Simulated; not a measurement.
All numbers below come from an electronic-structure code, DFT PBE, scalar-relativistic, plane waves, PAW. Cutoff 420 eV, Γ-centred meshes of about 0.25 Å⁻¹ or finer for metals and 0.3 Å⁻¹ for insulators (2π included), Gaussian smearing. No spin polarisation.

All energies are static (0 K, no zero-point motion).

Two forms of Mg3CdSe4 were relaxed alike.

A.

Space group P-4m2 (No. 115). a = 4.280 Å, b = 4.280 Å, c = 12.045 Å, α = 90.00°, β = 90.00°, γ = 90.00°
```
atom  site  symmetry       x       y       z
  Mg    2e      2mm. 0.0000  0.0000  0.7456
  Mg    1c      -4m2  0.5000  0.5000  0.5000
  Cd    1b      -4m2  0.5000  0.5000  0.0000
  Se    2g      2mm. 0.0000  0.5000  0.3772
  Se    2g      2mm. 0.5000  0.0000  0.1327
```

B.

Space group Amm2 (No. 38). a = 4.281 Å, b = 8.553 Å, c = 12.063 Å, α = 90.00°, β = 90.00°, γ = 90.00°
```
atom  site  symmetry       x       y       z
  Mg    2a       mm2  0.0000  0.5000  0.4992
  Mg    4e       m.. 0.5000  0.7480  0.2499
  Cd    2a       mm2  0.0000  0.5000  0.0008
  Se    2b       mm2  0.5000  0.5000  0.8690
  Se    4d       m.. 0.0000  0.2441  0.1280
  Se    2b       mm2  0.5000  0.5000  0.3753
```

Question: Which arrangement of the elements on these sites is preferred, and by what margin?

Answer: They are level within the accuracy (under 1 meV/atom apart). The two share one framework of sites and differ in which element sits where. A has Mg and Cd ordered on zinc blende sites, space group P-4m2 (No. 115), 27.6 Å³/atom and a gap of 1.87 eV on its mesh; B has Mg and Cd ordered on zinc blende sites, space group Amm2 (No. 38), 27.6 Å³/atom and a gap of 1.78 eV. Counting Se atoms around Cd and Mg (those within 1.25 times the shortest such distance or 1.15 times the sum of covalent radii, 1.27 where that leaves under three), A and B both have Mg 4, Cd 4. In A, Mg on a site of symmetry 2mm has 4 Se at 2.59–2.60 Å; Cd is surrounded by 4 Se at 2.67 Å; around Se on its first site lie 4 Mg at 2.60 Å; 2 more sites not described. In B, Mg on a site of symmetry mm2 has 4 Se at 2.60–2.61 Å; Cd is surrounded by 4 Se at 2.67 Å; around Se on a site of symmetry mm2 lie 2 Mg at 2.59 Å and 2 Cd at 2.67 Å; 3 more sites not described. Both come from trial cells of a structure search.

Kohn–Sham gaps at this level usually fall short of measured ones. Cells relaxed within their symmetry can be saddle points.

Of two of the runs behind this (PBE cell relaxation; inputs of 8 atoms), the shorter took 93 s of wall time and the longer 94 s, on one thread of Intel Xeon Platinum 8559C (Emerald Rapids). Launch command: `dft run input.yaml --threads 1 --pin off --max-ram 2560MiB --backend cpu --events-out ev --progress --plain --runs-dir out`. The hosts were shared with other jobs. The program was a development build.
